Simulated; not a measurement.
input.yaml

```yaml
crystal:
  lattice:
    - [-1.9489072159, 1.9489072159, 1.9489072159]
    - [1.9489072159, -1.9489072159, 1.9489072159]
    - [1.9489072159, 1.9489072159, -1.9489072159]
  atoms:
    - { symbol: Lu, position: [0.0, 0.0, 0.0] }
hamiltonian:
  xc: r2scan
  pseudopotentials:
    kind: paw
    paw:
      Lu: "pseudopotentials/Lu.paw"
basis:
  ecutwfc: 500
  fft_grid_basis: typed
kpoints:
  mp_grid: { grid: [19, 19, 19], shift: [0, 0, 0] }
magnetization:
  spin_polarized: false
scf:
  occupations: { method: fermi_dirac, width: 0.1 }
```

Output

```
Engine: dft, x86_64-unknown-linux-gnu
Pseudopotentials: kind: paw
Pseudopotential: Lu, paw, valence charge 25, recommended cutoff 500 eV (meta_gga) 
Functional definition: r2SCAN
  parameter k0 = 0.174
  parameter k1 = 0.065
  parameter a1 = 4.9479
  exchange = r2scan_x(k0 = k0, k1 = k1, a1 = a1)
  correlation = r2scan_c
Crystal: 1 atoms, lattice volume = 29.610 Å³
Basis set: ecut = 500 eV, 767 PW (Γ), exchange–correlation on 100×100×100 points (64 copies of the dense FFT grid, shifted against one another)
Bands: 17, of which v1, the nominal top of the filled ones, is band 13 counted from 1 (12 counted from 0)
Symmetry: 48 space group operations
Space group: Im-3m (ITA 229), of the structure as read, at distance tolerance 3.1e-5 Å
k-points: 220 of 6859
Non-local potential: Lu, projectors of the file, l = 0: 3, l = 1: 2, l = 2: 2, l = 3: 3
PAW form: soft (Blöchl's): semilocal exchange-correlation on the pseudo side does not see the compensation charge
PAW frozen core: Lu, regenerated for the run's functional (the file was generated under x = pbe(κ = 0.804, μ = 0.2195149727645171), c = pbe(β = 0.06672455060314922))
PAW one-centre angular grid: Lu, 974 points (default); XC on 160 Gauss nodes
Initial density: superposition of atomic densities (neutral atoms: chi_scale 0, normalization atom), corrected by the library's trained network
Initial wavefunctions: pseudopotential atomic-orbital guess
Functional: x = r2scan, c = r2scan; τ floored in thin density (d = 2e-4 eV/Å³)
SCF iter   1: F=—  HF=-14743.622811 eV  |F-HF|=—  |Δ(HF+E_count)|=         —  Δρ=1.01e-2  dr2=1.74e-2  dr2_τ=1.10e-2  ethr=1.77e-3  ⟨swp⟩=5.9  Hψ=20228  notcnv=0
SCF iter   2: F=—  HF=-14743.620494 eV  |F-HF|=—  |Δ(HF+E_count)|=   2.32e-3  Δρ=6.35e-3  dr2=5.80e-3  dr2_τ=2.38e-3  ethr=6.95e-5  ⟨swp⟩=3.3  Hψ=12713  notcnv=0
SCF iter   3: F=—  HF=-14743.615581 eV  |F-HF|=—  |Δ(HF+E_count)|=   4.91e-3  Δρ=3.94e-3  dr2=2.22e-3  dr2_τ=2.02e-4  ethr=2.32e-5  ⟨swp⟩=2.0  Hψ=8106  notcnv=0
SCF iter   4: F=—  HF=-14743.616942 eV  |F-HF|=—  |Δ(HF+E_count)|=   1.36e-3  Δρ=1.05e-3  dr2=2.29e-4  dr2_τ=1.55e-5  ethr=8.90e-6  ⟨swp⟩=2.0  Hψ=6682  notcnv=0
SCF iter   5: F=—  HF=-14743.616876 eV  |F-HF|=—  |Δ(HF+E_count)|=   6.59e-5  Δρ=3.32e-4  dr2=3.59e-5  dr2_τ=4.58e-7  ethr=9.16e-7  ⟨swp⟩=2.0  Hψ=6535  notcnv=0
SCF iter   6: F=—  HF=-14743.616877 eV  |F-HF|=—  |Δ(HF+E_count)|=   5.12e-7  Δρ=1.14e-4  dr2=1.30e-6  dr2_τ=1.39e-7  ethr=1.44e-7  ⟨swp⟩=2.0  Hψ=6563  notcnv=0
SCF iter   7: F=-14743.616873 eV  HF=-14743.616873 eV  |F-HF|=3.63e-9  |Δ(HF+E_count)|=   3.50e-6  Δρ=1.21e-5  dr2=1.01e-8  dr2_τ=6.14e-9  ethr=4.00e-10  ⟨swp⟩=2.9  Hψ=16190  notcnv=0
SCF 1 converged in 7 iterations: F = -14743.616873 eV  dr2 = 1.01e-8
SCF converged after 7 iterations
Free energy (F): -14743.616873 eV
Harris-Foulkes:  -14743.616873 eV  (|F-HF|=3.63e-9)
Internal energy: -14743.553525 eV  (E = F + TS)
E sigma→0 (E₀):  -14743.585199 eV
Entropy (-TS):   -0.063349 eV (-63.349 meV/atom)
Fermi energy:    13.533479 eV
--- Per-component energies (eV) ---
  E_band       = -24.453410
  E_kinetic    = 417.742898
  E_local      = -6767.260744  (includes V_loc(G=0)·N_el)
  E_nonlocal   = 570.272726
  E_hartree    = 2833.599474
  E_xc         = -213.506984
  E_vxc        = -290.668211  (∫ρ·V_xc dr)
  E_paw        = -7383.711837  (= ΣΔE_a)
  E_vpaw       = 362.424207  (= ΣTr[D̂ρ^β])
  E_aug_tail   = 0.000014  (compensation charges beyond the density's cutoff)
  E_vtau       = 15.841143  (kinetic-family band-sum trace: ∫τ·v_τ [+ j·A + Jᵃ·Aᵃ] dr)
  E_ewald      = -4201.366593
  E_core_change = 0.677523  (= ΣΔE_core)
  E_smearing   = -0.063349  (= −TS)
  E_closure    = -0.000000  (closes the sum)
  Σ components = -14743.616873   (vs F -14743.616873, Δ=0.00e0)
```

Command:

```sh
dft run input.yaml --threads 1 --pin off --max-ram 3584MiB --backend cpu --events-out ev --progress --plain --runs-dir out
```

On 1 thread of Intel(R) Xeon(R) Platinum 8259CL CPU @ 2.50GHz (Skylake/Cascade Lake) (shared host) this took about 19 s of wall time and 19 s of CPU time.
